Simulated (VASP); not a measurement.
# CaO: G0W0 on PBE, by tags set and frequency points

CaO, Fm-3m (no. 225), 2 atoms in the cell. PBE, GW; PAW potentials Ca_sv_GW, O_GW (PBE set).

| Tags set | Frequency points | Quasiparticle gap on the mesh (eV) | Gap of the starting point on the mesh (eV) | Quasiparticle gap at the zone centre (eV) | Starting gap at the zone centre (eV) | Correction of the gap between the band edges on the mesh (eV) | Time (s) |
|---|---|---|---|---|---|---|---|
| NOMEGA = 48, OMEGAMAX left out | 48 | 5.88 | 3.65 | 6.32 | 4.73 | 2.22 | 25 |
| NOMEGA = 48, OMEGAMAX = 30 | 48 | 5.88 | 3.65 | 6.33 | 4.73 | 2.23 | 25 |
| NOMEGA = 96, OMEGAMAX left out | 96 | 5.85 | 3.65 | 6.30 | 4.73 | 2.20 | 26 |
| NOMEGA = 96, OMEGAMAX = 30 | 96 | 5.85 | 3.65 | 6.30 | 4.73 | 2.20 | 26 |
| NOMEGA = 96, OMEGAMAX = 20 | 96 | 5.85 | 3.65 | 6.30 | 4.73 | 2.20 | 25 |
| NOMEGA = 96, OMEGAMAX = 60 | 96 | 5.88 | 3.65 | 6.32 | 4.73 | 2.22 | 26 |
| NOMEGA = 200, OMEGAMAX left out | 200 | 5.85 | 3.65 | 6.30 | 4.73 | 2.20 | 28 |
| NOMEGA = 200, OMEGAMAX = 30 | 200 | 5.85 | 3.65 | 6.29 | 4.73 | 2.20 | 28 |

Limits: the gaps are those between levels on the mesh, so a band edge that lies off it isn't seen.

## Input of the first row

INCAR.step1:
```
SYSTEM = CaO
  ALGO = Normal
  EDIFF = 1E-8
  ENCUT = 500
  GGA = PE
  ISMEAR = 0
  KPAR = 4
  LASPH = .True.
  LCHARG = .False.
  LREAL = .False.
  LWAVE = .True.
  NELM = 150
  PREC = Accurate
  SIGMA = 0.05
```

INCAR.step2, as INCAR.step1 but for:
```
- ALGO = Normal
- NELM = 150
+ ALGO = Exact
+ ISTART = 1
+ LOPTICS = .True.
+ NBANDS = 136
+ NELM = 1
```

INCAR.step3:
```
SYSTEM = CaO
  ALGO = EVGW0
  ENCUT = 500
  ENCUTGW = 160
  GGA = PE
  ISMEAR = 0
  ISTART = 1
  KPAR = 4
  LASPH = .True.
  LCHARG = .False.
  LREAL = .False.
  LWAVE = .False.
  NBANDS = 136
  NBANDSGW = 12
  NELMGW = 1
  NOMEGA = 48
  PREC = Accurate
  PRECFOCK = Fast
  SIGMA = 0.05
```

KPOINTS:
```
k-points
0
Gamma
  4 4 4
```

POSCAR:
```
CaO
1.0
    0.0000000000      2.4035556960      2.4035556960
    2.4035556960      0.0000000000      2.4035556960
    2.4035556960      2.4035556960      0.0000000000
Ca O
1 1
Direct
    0.0000000000      0.0000000000      0.0000000000
    0.5000000000      0.5000000000      0.5000000000
```

Commands (each step's output is kept before the next begins):
```
cat potpaw_PBE.64/Ca_sv_GW/POTCAR potpaw_PBE.64/O_GW/POTCAR > POTCAR
cp INCAR.step1 INCAR
mpirun -np 4 vasp_std > vasp.out
cp INCAR.step2 INCAR
mpirun -np 4 vasp_std > vasp.out
cp INCAR.step3 INCAR
mpirun -np 4 vasp_std > vasp.out
```

Changes of the last row against the first:
```
(step 3)
- NOMEGA = 48
+ NOMEGA = 200
+ OMEGAMAX = 30
```

VASP 6.6.1 took 25 s on 4 cores (Intel Xeon Platinum 8488C (Sapphire Rapids)), a shared host.
